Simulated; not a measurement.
Cu started on a Ge site and a Ge vacancy, 4.71 Å apart on the ideal sites in diamond Ge, 63 atoms, charge −1

All numbers come from an electronic-structure code (PAW, plane waves, no spin–orbit coupling) at the single k point (¼, ¼, ¼) without its symmetry partners. The atoms were relaxed with PBEsol in a fixed cell; other functionals are single points on those atoms unless said otherwise. The valence top and gap of the host come from its small cell on a dense mesh, with the band extrema sought between the mesh points, lined up by the mean potential, PBEsol gap 0.00 eV, r²SCAN gap 0.35 eV. The charge correction uses an assumed dielectric constant of 16.0.

Cell: a = 11.351 Å, b = 11.351 Å, c = 11.351 Å, α = 90.00°, β = 90.00°, γ = 90.00°.

Nearest atoms after relaxation, from the placed atom (for vacancies from the middle of the vacant sites): Ge at 2.29 Å, Ge at 2.33 Å, Ge at 2.35 Å, Ge at 2.35 Å.

Chemical potentials μ are those of reference phases of the elements at zero temperature by the same functional (the usual solids, diamond for C, grey Sn, and the molecules H2, N2, O2, F2, Cl2, Br2 and S8).

```tsv
functional	E(defect) − E(host) − Σ nμ + q·E_VBM (eV)	monopole (eV)	alignment (eV)	formation energy at E_F = VBM (eV)	moment (μB)	wall time, shared host
PBEsol	2.85	0.11	0.09	3.05	0 (no spin)	25 s on NVIDIA H100 (relaxation)
r²SCAN	3.89	0.11	0.09	4.09	0 (no spin)	13 s on NVIDIA H100
```

How does the monopole term follow by hand for this cubic cell?

q²·α·e²/(4πε₀)/(2εL) with the Madelung constant α = 2.837 and e²/4πε₀ = 14.40 eV·Å: 1 × 2.837 × 14.40 / (2 × 16.0 × 11.351) = 0.11 eV.

r²SCAN one-electron levels near the gap (the ten most localised at most), from the host's valence top, not corrected for the charge's images:

```csv
level (eV),spin,filling,atoms sharing it,element of the atom with most weight
-0.28,both,0.00,19.8,spread
0.07,both,0.00,34.4,spread
0.10,both,0.00,29.7,spread
0.59,both,0.00,60.9,spread
```

The charge may sit partly in a band of the host, at the cell's one k point and not at the band edge; then the formation energy is too high and the charge correction doesn't apply as it stands.

The runs had no spin polarisation though PBEsol leaves holes or close levels at the Fermi level; a state of higher spin may be lower.

One k point and a cell of this size can leave errors of several tenths of an eV in such numbers.
